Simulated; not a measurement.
An input:

```yaml
crystal:
  lattice:
    - [0.0, 1.7596893266, 1.7596893266]
    - [1.7596893266, 0.0, 1.7596893266]
    - [1.7596893266, 1.7596893266, 0.0]
  atoms:
    - { symbol: Ni, position: [0.0, 0.0, 0.0], spin: 0.672 }
hamiltonian:
  xc: pbe
  pseudopotentials:
    kind: paw
    paw:
      Ni: "pseudopotentials/Ni.paw"
basis:
  ecutwfc: 420
  fft_grid_basis: typed
kpoints:
  mp_grid: { grid: [15, 15, 15], shift: [0, 0, 0] }
magnetization:
  spin_polarized: true
scf:
  occupations: { method: cold, width: 0.1 }
  lower_state_search: "off"
output:
  stress: true
```

and its output:

```
Engine: dft, x86_64-unknown-linux-gnu
Pseudopotentials: kind: paw
Pseudopotential: Ni, paw, valence charge 18, recommended cutoff 420 eV (normal) 
Functional definition: PBE
  parameter kappa = 0.804
  parameter beta = 0.06672455060314922
  exchange = pbe_x(kappa = kappa, mu = beta*pi^2/3)
  correlation = pbe_c(beta = beta)
Crystal: 1 atoms, lattice volume = 10.898 Å³
Basis set: ecut = 420 eV, 181 PW (Γ)
Bands: 14, of which v1, the nominal top of the filled ones, is band 9 counted from 1 (8 counted from 0)
Symmetry: 48 space group operations
Space group: Fm-3m (ITA 225), of the structure as read, at distance tolerance 2.2e-5 Å
Magnetic group: BNS 225.116 (UNI 1618), of the structure as read, at distance tolerance 2.2e-5 Å
k-points: 120 of 3375
Non-local potential: Ni, projectors of the file, l = 0: 3, l = 1: 2, l = 2: 3, l = 3: 1
PAW form: soft (Blöchl's): semilocal exchange-correlation on the pseudo side does not see the compensation charge
PAW one-centre angular grid: Ni, 590 points (default); XC on 64 Gauss nodes
Initial density: superposition of atomic densities (chi_scale 0.1, normalization cell)
Starting moments: Σ|m| = 0.672 μB on 1 of 1 site
Initial wavefunctions: pseudopotential atomic-orbital guess
Functional: x = pbe(κ = 0.804, μ = 0.2195149727645171), c = pbe(β = 0.06672455060314922)
iter 1 solved again at ethr=2.84e-4 eV; its pass at ethr=3.10e-3 eV (dr2=5.12e-2 eV) is discarded
SCF iter   1: F=—  HF=-5839.704258 eV  |F-HF|=—  |Δ(HF+E_count)|=         —  Δρ=2.93e-2 (↑2.93e-2 ↓1.45e-2)  dr2=5.01e-2  dr2_m=2.32e-2  M=0.633 μB ∫|m|=0.659 μB  β_m=1.00  ethr=2.84e-4  ⟨swp⟩=1.0  Hψ=22991  notcnv=0
SCF iter   2: F=—  HF=-5839.705429 eV  |F-HF|=—  |Δ(HF+E_count)|=   1.17e-3  S|Δr|=    0.00e0  Δρ=1.05e-2 (↑8.63e-3 ↓1.05e-2)  dr2=2.95e-3  dr2_m=4.06e-3  M=0.642 μB ∫|m|=0.703 μB  β_m=1.00  ethr=2.78e-4  ⟨swp⟩=2.5  Hψ=5738  notcnv=0
SCF iter   3: F=—  HF=-5839.707630 eV  |F-HF|=—  |Δ(HF+E_count)|=   2.20e-3  S|Δr|=    0.00e0  Δρ=7.77e-3 (↑7.77e-3 ↓6.84e-3)  dr2=6.31e-3  dr2_m=1.43e-4  M=0.637 μB ∫|m|=0.711 μB  β_m=1.00  ethr=1.64e-5  ⟨swp⟩=2.2  Hψ=5651  notcnv=0
SCF iter   4: F=—  HF=-5839.714433 eV  |F-HF|=—  |Δ(HF+E_count)|=   6.80e-3  S|Δr|=    0.00e0  Δρ=1.81e-3 (↑1.81e-3 ↓8.80e-4)  dr2=8.56e-5  dr2_m=1.51e-4  M=0.641 μB ∫|m|=0.720 μB  β_m=1.00  ethr=1.64e-5  ⟨swp⟩=2.0  Hψ=6585  notcnv=0  defer=1
SCF iter   5: F=—  HF=-5839.717560 eV  |F-HF|=—  |Δ(HF+E_count)|=   3.13e-3  S|Δr|=    0.00e0  Δρ=1.56e-3 (↑1.56e-3 ↓7.83e-4)  dr2=7.95e-5  dr2_m=1.10e-4  M=0.644 μB ∫|m|=0.727 μB  β_m=1.00  ethr=4.76e-7  ⟨swp⟩=2.0  Hψ=5539  notcnv=0  defer=1
SCF iter   6: F=—  HF=-5839.719491 eV  |F-HF|=—  |Δ(HF+E_count)|=   1.93e-3  S|Δr|=    0.00e0  Δρ=1.05e-3 (↑1.05e-3 ↓7.88e-4)  dr2=1.73e-5  dr2_m=7.13e-5  M=0.648 μB ∫|m|=0.732 μB  β_m=0.30  ethr=4.42e-7  ⟨swp⟩=2.3  Hψ=4733  notcnv=0  defer=1
Mixer restart at iter 6: flushing history
spin-set hold released at iteration 6 (site moments contracting): the magnetisation degrees of freedom join the quasi-Newton model from the next iteration; the mixer history was flushed
SCF iter   7: F=—  HF=-5839.720946 eV  |F-HF|=—  |Δ(HF+E_count)|=   1.45e-3  S|Δr|=    0.00e0  Δρ=1.34e-3 (↑1.21e-3 ↓1.34e-3)  dr2=5.83e-6  dr2_m=1.52e-4  M=0.651 μB ∫|m|=0.736 μB  β_m=0.58  ethr=9.62e-8  ⟨swp⟩=2.0  Hψ=5442  notcnv=0  defer=1
SCF iter   8: F=—  HF=-5839.722712 eV  |F-HF|=—  |Δ(HF+E_count)|=   1.77e-3  S|Δr|=    0.00e0  Δρ=1.98e-3 (↑1.98e-3 ↓4.86e-4)  dr2=2.70e-4  dr2_m=8.78e-5  M=0.658 μB ∫|m|=0.748 μB  β_m=0.65  ethr=3.24e-8  ⟨swp⟩=3.3  Hψ=6740  notcnv=0  defer=1
SCF iter   9: F=—  HF=-5839.722824 eV  |F-HF|=—  |Δ(HF+E_count)|=   1.13e-4  S|Δr|=    0.00e0  Δρ=2.81e-3 (↑8.08e-4 ↓2.81e-3)  dr2=7.49e-4  dr2_m=1.11e-4  M=0.664 μB ∫|m|=0.754 μB  β_m=0.52  ethr=3.24e-8  ⟨swp⟩=3.4  Hψ=7316  notcnv=0  defer=1
SCF iter  10: F=—  HF=-5839.722689 eV  |F-HF|=—  |Δ(HF+E_count)|=   1.35e-4  S|Δr|=    0.00e0  Δρ=6.68e-5 (↑6.68e-5 ↓3.60e-5)  dr2=2.61e-7  dr2_m=1.86e-7  M=0.662 μB ∫|m|=0.754 μB  β_m=0.75  ethr=3.24e-8  ⟨swp⟩=2.7  Hψ=6455  notcnv=0  defer=1
iter 11 did not close the SCF: its close was put off for a magnetic moment that had not settled (scf_convergence_deferred on its scf_iter line)
SCF iter  11: F=-5839.722690 eV  HF=-5839.722690 eV  |F-HF|=5.06e-8  |Δ(HF+E_count)|=   2.85e-7  S|Δr|=    0.00e0  Δρ=2.76e-5 (↑2.76e-5 ↓2.07e-5)  dr2=9.67e-8  dr2_m=1.70e-8  M=0.662 μB ∫|m|=0.754 μB  β_m=0.88  ethr=5.56e-10  ⟨swp⟩=4.0  Hψ=10335  notcnv=0
SCF iter  12: F=-5839.722690 eV  HF=-5839.722690 eV  |F-HF|=4.23e-9  |Δ(HF+E_count)|=   2.12e-8  S|Δr|=    0.00e0  Δρ=8.02e-6 (↑1.96e-6 ↓8.02e-6)  dr2=4.86e-9  dr2_m=1.16e-9  M=0.662 μB ∫|m|=0.754 μB  ethr=5.37e-10  ⟨swp⟩=2.7  Hψ=11041  notcnv=0
SCF 1 converged in 12 iterations: F = -5839.722690 eV  dr2 = 4.86e-9
this state was not tested for a lower state beside it, because cold or Methfessel-Paxton smearing, or corrected tetrahedra, fill the levels in a way that the test cannot read (fill_not_monotonic; see scf.lower_state_search)
SCF converged after 12 iterations
Magnetization: 0.6622 μB (9.3311 up, 8.6689 down)
Absolute magnetization: 0.7548 μB (∫|ρ↑−ρ↓|, with the PAW one-centre terms)
Spin contamination: 0.0074 ħ² per cell (⟨S²⟩ above its minimum at these occupations)
Per-site moments (μB) at R_I (Å): [(0.7015244662205758, 1.0265378108868708)]
Free energy (F): -5839.722690 eV
Harris-Foulkes:  -5839.722690 eV  (|F-HF|=4.23e-9)
Internal energy: -5839.721157 eV  (E = F + TS)
E sigma→0 (E₀):  -5839.722179 eV
Entropy (-TS):   -0.001533 eV (-1.533 meV/atom)
Fermi energy:    18.156132 eV
--- Per-component energies (eV) ---
  E_band       = -285.056614
  E_kinetic    = 282.025492
  E_local      = -3439.427430  (includes V_loc(G=0)·N_el)
  E_nonlocal   = 635.449293
  E_hartree    = 1435.551737
  E_xc         = -84.793229
  E_vxc        = -109.340092  (∫ρ·V_xc dr)
  E_paw        = -1629.552841  (= ΣΔE_a)
  E_vpaw       = -524.873249  (= ΣTr[D̂ρ^β])
  E_aug_tail   = 0.000589  (compensation charges beyond the density's cutoff)
  E_ewald      = -3038.974768
  E_smearing   = -0.001533  (= −TS)
  E_closure    = 0.000000  (closes the sum)
  Σ components = -5839.722690   (vs F -5839.722690, Δ=0.00e0)
--- Stress (GPa, compression-positive) ---
       -0.057179      -0.000000       0.000000
        0.000000      -0.057179       0.000000
       -0.000000       0.000000      -0.057179
  P = ⅓ Tr σ = -0.0572 GPa (-0.572 kbar)
```

Command:

```sh
dft run input.yaml --threads 1 --pin off --max-ram 3584MiB --backend cpu --events-out ev --progress --plain --runs-dir out
```

On 1 thread of Intel(R) Xeon(R) Platinum 8259CL CPU @ 2.50GHz (Skylake/Cascade Lake) (shared host) this took about 5.5 s of wall time and 5.5 s of CPU time.
